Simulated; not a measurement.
Notes on CaMg2

```
Mg Ca
1.0
     3.14627    5.33653    0.00187
    -3.07605    5.29599    0.08032
    -0.12726    0.07698   10.21248
Mg Ca
8 4
Direct
  0.03462 0.01420 0.04069
  0.03601 0.01169 0.52289
  0.87966 0.80813 0.30670
  0.16731 0.66001 0.74649
  0.33010 0.88170 0.20065
  0.08001 0.21487 0.77969
  0.75662 0.39893 0.23324
  0.65691 0.18007 0.80735
  0.41881 0.31159 0.07119
  0.71703 0.59324 0.60987
  0.34280 0.39126 0.46523
  0.68022 0.66294 0.95696
```

Single point with r2SCAN, no spin polarisation. Cutoff 500 eV, PAW datasets, 4×4×2 (shifted by 0.5, 0.5, 0.5 steps) k mesh, fermi-dirac filling (width 0.1 eV).

Is the cell too large or too small?

The pressure is 3.5 GPa (compression positive), so with the atoms held at these fractions the cell would first expand; the forces are large, so a full relaxation may end otherwise. The principal stresses 1.6, 3.1, 6.0 GPa differ, so its shape would change too.

Is it stable against the elements?

0.18 eV an atom against the elements' usual phases (free molecules for gases, crystals otherwise, with no correction for O₂ or N₂), so at this geometry it isn't bound against them. Relaxing would lower it.

What happens at the Fermi level?

It is a metal, with about 7.9 states/eV a cell as the mean within 0.25 eV of the Fermi level.

Describe some of the short contacts.

Mg–Mg at 2.27 Å: least valence density 0.19 e/Å³ and ELF 0.27 there. Mg–Ca at 2.85 Å: least valence density 0.13 e/Å³ and ELF 0.25 there. Ca–Ca at 3.45 Å: least valence density 0.06 e/Å³ and ELF 0.09 there. Both are smooth PAW fields, read partly inside the augmentation spheres.

Which atom feels the largest force, and which way?

The largest is on Mg5: 3.74 eV/Å, components (1.41, 0.94, 3.33). It makes 163° with the line to a nearest neighbour, Mg1 at 2.27 Å, pointing away from it.

Origin: a known structure type with other elements, at an estimated volume, so it need not be a known compound. Caveats: the k mesh is coarse if the cell is a metal; atoms or cell far from equilibrium.

Cost: the run behind this (12 atoms in its input) took 1.8 min of wall time on one thread (processor not recorded). The program was a development build.
